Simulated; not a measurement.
CuF (zincblende), relaxed with r2SCAN, was run under altered settings. All numbers are computed, without spin polarisation but where a row says otherwise.

```yaml
crystal:
  lattice:
    - [0.00000, 2.38992, 2.38992]
    - [2.38992, 0.00000, 2.38992]
    - [2.38992, 2.38992, 0.00000]
  atoms:
    - { symbol: Cu, position: [0.00000, 0.00000, 0.00000] }
    - { symbol: F, position: [0.25000, 0.25000, 0.25000] }
```

The base run's other keys:
```yaml
kpoints:
  mp_grid: { grid: [4, 4, 4] }
hamiltonian:
  xc: hse06
scf:
  occupations: { method: fermi_dirac, width: 0.02 }
  n_extra_bands: 4
```

It takes 31 iterations with 531 plane waves at 420 eV and 8 k points, and leaves a mean stress of +3.88 GPa. The gap over this mesh is 0.393 eV.

Outcomes, with energy and stress as changes against the base:
```
                                    setting            outcome  ΔF (meV/atom)  Δ mean stress (GPa)  gap on the mesh (eV)  iterations
PBE hybrid, exx coeff 0.2, omega 0.2078 1/Å  converged, warned              –                 -0.2                  none          22
   PBE hybrid, exx coeff 0.2, omega 0.5 1/Å  converged, warned              –                  0.0                  none          19
   PBE hybrid, exx coeff 1.5, omega 0.5 1/Å            refused              –                    –                     –           –
   PBE hybrid, exx coeff 0.1, omega 0.3 1/Å  converged, warned              –                 +0.2                  none          17
                      scf.n_extra_bands: 24          converged            0.0                  0.0                 0.393          27
           scf.mixing.preconditioner: resta          converged            0.0                  0.0                 0.393          36
```
A dash marks a value that wasn't obtained or can't be compared. Stress is positive in compression.

- PBE hybrid, exx coeff 0.2, omega 0.2078 1/Å. That is 20 % exact exchange, screened with ω = 0.2078 1/Å, against HSE06's 25 % screened at 0.208 1/Å. The mean stress moves by -0.2 GPa and the gap on the mesh by -0.393 eV (no gap is left). Totals of different functionals aren't comparable. Warned: filled band counts differ across k points.
- PBE hybrid, exx coeff 0.2, omega 0.5 1/Å. That is 20 % exact exchange, screened with ω = 0.5 1/Å, against HSE06's 25 % screened at 0.208 1/Å. The mean stress moves by 0.0 GPa and the gap on the mesh by -0.393 eV (no gap is left). Totals of different functionals aren't comparable. Warned: filled band counts differ across k points.
- PBE hybrid, exx coeff 1.5, omega 0.5 1/Å. The input is refused before any iteration. Error: invalid value for `hamiltonian.xc.exx.coeff`: must be finite and in (0, 1]; got 1.5
- PBE hybrid, exx coeff 0.1, omega 0.3 1/Å. That is 10 % exact exchange, screened with ω = 0.3 1/Å, against HSE06's 25 % screened at 0.208 1/Å. The mean stress moves by +0.2 GPa and the gap on the mesh by -0.393 eV (no gap is left). Totals of different functionals aren't comparable. Warned: filled band counts differ across k points.

Within 1 meV an atom, 0.1 GPa and 0.005 eV of the base stay: scf.n_extra_bands: 24; scf.mixing.preconditioner: resta.

The program warns that its thresholds are loose for a hybrid's stress.

The meshes of the hybrids are coarse, so their gaps aren't converged to the digits shown.

Cost: 6 of the runs behind this (inputs of 2 atoms) took 9.8 to 14 s of wall time each (median 12 s), on 4 threads (processor not recorded). Among them: HSE06 single point, 12 s. Launch command: `dft run input.yaml --threads 4 --pin off --max-ram 3686MiB --backend cpu --events-out ev --progress --plain --runs-dir out`. The program was a development build.
